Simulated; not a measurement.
A single layer of PtSO after relaxation (a trial structure of the 1H type):

```
Pt O S
1.0
     3.34771    0.00000    0.00000
    -1.67385    2.89920    0.00000
     0.00000    0.00000   32.00000
Pt O S
1 1 1
Direct
  0.00000 0.00000 0.49927
  0.33333 0.66667 0.53827
  0.33333 0.66667 0.46246
```

Method: DFT PBE+D3(BJ), scalar-relativistic, plane waves, PAW. Settings: cutoff 420 eV, Γ-centred mesh 12×12×1 on the computed 3-atom cell, Gaussian smearing of 0.02 eV; no spin polarisation. The sheet is isolated along c (Coulomb cut-off).

* Band gap on the sampled k points: 0.47 eV
* Least direct gap: 0.68 eV
* Ionisation potential from the Kohn-Sham band edge: 7.83 eV (top face), 4.58 eV (bottom face)
* Electron affinity from the Kohn-Sham band edge: 7.36 eV (top face), 4.11 eV (bottom face)
* Bader charges (e): Pt1 0.66, O2 -0.68, S3 0.02

Path Γ–M–K–Γ, 16 steps a segment, one row in 2; levels in eV from the Fermi level, bands counted among those of the PAW valence electrons:

| k (1/Å) | point | band 13 | band 14 | band 15 | band 16 | band 17 | band 18 |
| --- | --- | --- | --- | --- | --- | --- | --- |
| 0.000 | Γ | -1.13 | -0.29 | -0.29 | 1.22 | 1.22 | 2.61 |
| 0.136 |  | -1.11 | -0.34 | -0.27 | 1.07 | 1.19 | 2.82 |
| 0.271 |  | -1.10 | -0.44 | -0.24 | 0.75 | 1.11 | 3.33 |
| 0.406 |  | -1.21 | -0.47 | -0.29 | 0.42 | 1.07 | 3.99 |
| 0.542 |  | -1.44 | -0.54 | -0.49 | 0.26 | 1.12 | 4.66 |
| 0.677 |  | -1.69 | -0.83 | -0.79 | 0.35 | 1.24 | 5.17 |
| 0.813 |  | -1.89 | -1.29 | -1.14 | 0.55 | 1.35 | 4.93 |
| 0.948 |  | -2.04 | -1.78 | -1.44 | 0.71 | 1.44 | 4.59 |
| 1.084 | M | -2.19 | -1.98 | -1.56 | 0.77 | 1.47 | 4.46 |
| 1.162 |  | -2.30 | -2.03 | -1.45 | 0.77 | 1.45 | 4.52 |
| 1.240 |  | -2.54 | -2.09 | -1.25 | 0.77 | 1.42 | 4.68 |
| 1.318 |  | -2.76 | -2.18 | -1.06 | 0.77 | 1.38 | 4.90 |
| 1.396 |  | -2.92 | -2.29 | -0.91 | 0.79 | 1.35 | 5.13 |
| 1.475 |  | -3.05 | -2.43 | -0.79 | 0.82 | 1.33 | 5.35 |
| 1.553 |  | -3.17 | -2.59 | -0.71 | 0.86 | 1.31 | 5.57 |
| 1.631 |  | -3.27 | -2.74 | -0.67 | 0.91 | 1.28 | 5.78 |
| 1.709 | K | -3.26 | -2.82 | -0.66 | 0.94 | 1.27 | 5.94 |
| 1.866 |  | -3.11 | -2.59 | -0.69 | 0.82 | 1.32 | 5.69 |
| 2.022 |  | -2.54 | -2.24 | -0.70 | 0.59 | 1.36 | 5.62 |
| 2.178 |  | -1.90 | -1.74 | -0.62 | 0.36 | 1.30 | 5.65 |
| 2.335 |  | -1.56 | -0.99 | -0.51 | 0.24 | 1.16 | 5.18 |
| 2.491 |  | -1.27 | -0.57 | -0.37 | 0.34 | 1.04 | 4.36 |
| 2.648 |  | -1.11 | -0.48 | -0.24 | 0.66 | 1.07 | 3.54 |
| 2.804 |  | -1.11 | -0.36 | -0.26 | 1.03 | 1.17 | 2.88 |
| 2.961 | Γ | -1.13 | -0.29 | -0.29 | 1.22 | 1.22 | 2.61 |

Spin-orbit coupling is left out, which matters for the bands of heavy elements. Gaps are read on the k points sampled, so a band crossing between them can be missed.

Run time: the PBE+D3(BJ) single point behind this (3 atoms in its input) needed 55 s of wall time on one thread (processor not recorded). The program was a development build.
